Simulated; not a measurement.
## LaHg: the change of pressure and energy above given cell with volume ratio

Plane-wave density functional theory, PAW datasets, Gaussian smearing 0.05 eV: equation of state, the given zero-pressure cell scaled in volume with shape and atoms relaxed. The results are calculated, by an electronic-structure code.

The cell before it is scaled or strained (space group Pm-3m, No. 221):
```
LaHg
1.0
      3.7981     0.0000     0.0000
      0.0000     3.7981     0.0000
      0.0000     0.0000     3.7981
La Hg
1 1
Direct
  0.00000 0.00000 0.00000
  0.50000 0.50000 0.50000
```

Settings of every row: functional LDA; exact exchange fraction 0; fraction rule fixed; exchange screening 0 Å⁻¹; dispersion none; spin treatment none; moment partition spheres; spin axis none; wave cutoff 420 eV; k mesh 8x8x8.

Atom hubbard u: 0 on all atoms.

Limits: no spin-orbit coupling, which matters for these elements.

| row | volume ratio | V (Å³/atom) | pressure (GPa) | energy above given cell (meV per atom) |
| --- | --- | --- | --- | --- |
| 1 | 0.96 | 26.298 | 2.84 | 9.13 |
| 2 | 0.98 | 26.846 | ? | ? |
| 3 | 1 | 27.394 | 0 | 0 |
| 4 | 1.02 | 27.942 | -1.21 | 2.19 |
| 5 | 1.04 | 28.49 | -2.3 | 8.26 |

Question: what pressure and energy above given cell should row 2 give?

Worked fit of pressure. Take u = (V_r/V)^(2/3) − 1 with V_r = 27.668 Å³ an atom, which is twice the finite (Eulerian) strain; such expansions in the strain, on which the Birch-Murnaghan equation of state is built, carry the rest volume and the bulk modulus. The shown rows have u = 0.03444, 0.00666, -0.00655, -0.01933. Least squares give pressure = −0.621 + 91.74 × u + 254.4 × u² GPa; a straight line predicts inner rows, each left out in turn, worse (root mean square 0.11 against 0.0026 GPa). All shown rows lie on it to the printed digit. The pressure vanishes at u = 0.0066, or V = 27.39 Å³ an atom, and there the bulk modulus with shape and atoms relaxed is B = −V dP/dV = (2/3)(1 + u) dP/du = 63.8 GPa. The withheld row has u = 0.02031, so the fit gives −0.621 + 91.74 × (0.02031) + 254.4 × (0.02031)² = 1.35 GPa.

The calculation gave 1.34 GPa. The fit lies 0.01 GPa (0.19 % of the column's range) above it, one unit of the last digit.

Worked fit of energy above given cell. Take u = (V_r/V)^(2/3) − 1 with V_r = 27.668 Å³ an atom, which is twice the finite (Eulerian) strain; such expansions in the strain, on which the Birch-Murnaghan equation of state is built, carry the rest volume and the bulk modulus. The shown rows have u = 0.03444, 0.00666, -0.00655, -0.01933. Least squares give energy above given cell = 0.578 − 165.45 × u + 12012.7 × u² meV per atom; a straight line predicts inner rows, each left out in turn, worse (root mean square 5.3 against 0.026 meV per atom). The rows lie off it by 0.00, -0.01, 0.01, 0.00. Its lowest point lies at u = 0.0069, or V = 27.38 Å³ an atom, and the curvature there gives the bulk modulus with shape and atoms relaxed, B = (4/9)(1 + u)² E″(u)/V = 63.3 GPa. The withheld row has u = 0.02031, so the fit gives 0.578 − 165.45 × (0.02031) + 12012.7 × (0.02031)² = 2.17 meV per atom.

The calculation gave 2.14 meV per atom. The fit lies 0.03 meV per atom (1.4 % of the value, 0.33 % of the column's range) above it; its largest miss of a shown row is 0.01 meV per atom.

Timing: 5 of the runs behind this (LDA single point; inputs of 2 atoms) took 0.79 to 0.82 s of wall time each (median 0.81 s), on 4 threads of Arm Neoverse V1. Launch command: `dft run input.yaml --threads 4 --pin off --max-ram 6144MiB --backend cpu --events-out ev --progress --plain --runs-dir out`. The hosts were shared, and the program was a development build.
